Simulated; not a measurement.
**Kick test of a cell of SiB**

The structure comes from a generated guess, relaxed at this level; another structure or a mixture of phases may lie lower.

Theory: DFT PBE, scalar-relativistic, plane waves, PAW. Settings: cutoff 420 eV, Γ-centred mesh 12×12×6 on the computed 4-atom cell, Gaussian smearing of 0.10 eV; no spin polarisation.

The cell below (4 atoms, space group P6_3mc (No. 186)) is relaxed within its symmetry.

```yaml
crystal:
  lattice:
    - [3.18066, 0.00000, 0.00000]
    - [-1.59033, 2.75453, 0.00000]
    - [0.00000, 0.00000, 5.84434]
  atoms:
    - { symbol: Si, position: [0.66667, 0.33333, 0.51759] }
    - { symbol: Si, position: [0.33333, 0.66667, 0.01759] }
    - { symbol: B, position: [0.66667, 0.33333, 0.85741] }
    - { symbol: B, position: [0.33333, 0.66667, 0.35741] }
```

For the test a repeat of it with 8 atoms (edges 3.18, 5.51, 5.84 Å) was strained at random (σ = 1.5 % a component), the atoms were moved at random (σ = 0.10 Å), and all was relaxed again on a coarse 6×4×4 mesh (in the run’s order of axes) with 0.20 eV smearing, with no symmetry imposed.

Question: What happens?

Answer: It doesn't return. The energy falls by 137 meV/atom on that mesh, the volume changes by -8.0 %, and the end has space group P2_1 (No. 4) at a loose tolerance. Relaxed again on a 10×6×8 mesh with 0.10 eV smearing, the new structure lies 135 meV/atom below the first (mesh in the axes of the run's cell; the cell below is made exact in the group named). Space group P2_1 (No. 4), monoclinic, a = 3.448 Å, b = 5.801 Å, c = 4.933 Å, β = 107.1°. Around Si on its first site lie 4 B at 2.06–2.23 Å and 2 Si at 2.54–2.62 Å; Si on its second site has 4 B at 1.98–2.07 Å and 2 Si at 2.54–2.62 Å; B on its first site has 1 B at 1.96 Å, 3 Si at 2.06–2.09 Å and 1 Si at 2.23 Å; around B on its second site lie 1 B at 1.96 Å and 4 Si at 1.98–2.13 Å.

```cif
data_structure
_symmetry_space_group_name_H-M 'P 1'
_symmetry_Int_Tables_number 1
_cell_length_a 3.4478
_cell_length_b 5.8008
_cell_length_c 4.9329
_cell_angle_alpha 90.000
_cell_angle_beta 107.060
_cell_angle_gamma 90.000
_cell_volume 94.32
loop_
_atom_site_label
_atom_site_type_symbol
_atom_site_fract_x
_atom_site_fract_y
_atom_site_fract_z
_atom_site_occupancy
Si1 Si 0.74076 0.50318 0.41919 1
Si2 Si 0.18123 0.46705 0.92866 1
Si3 Si 0.25924 0.00318 0.58081 1
Si4 Si 0.81877 0.96705 0.07134 1
B1 B 0.64403 0.14826 0.37885 1
B2 B 0.27944 0.13150 0.99034 1
B3 B 0.35597 0.64826 0.62115 1
B4 B 0.72056 0.63150 0.00966 1
```

Wall times, where recorded: PBE single point (8 atoms), 6 s; PBE cell relaxation (3 runs, 4 to 8 atoms), 21 s to 2.6 min each. They ran on one thread of Intel Xeon Platinum 8375C (Ice Lake). Launch command: `dft run input.yaml --threads 1 --pin off --max-ram 2560MiB --backend cpu --events-out ev --progress --plain --runs-dir out`. This isn't a like-for-like benchmark. The hosts were shared, so the times are rough. The program was a development build.
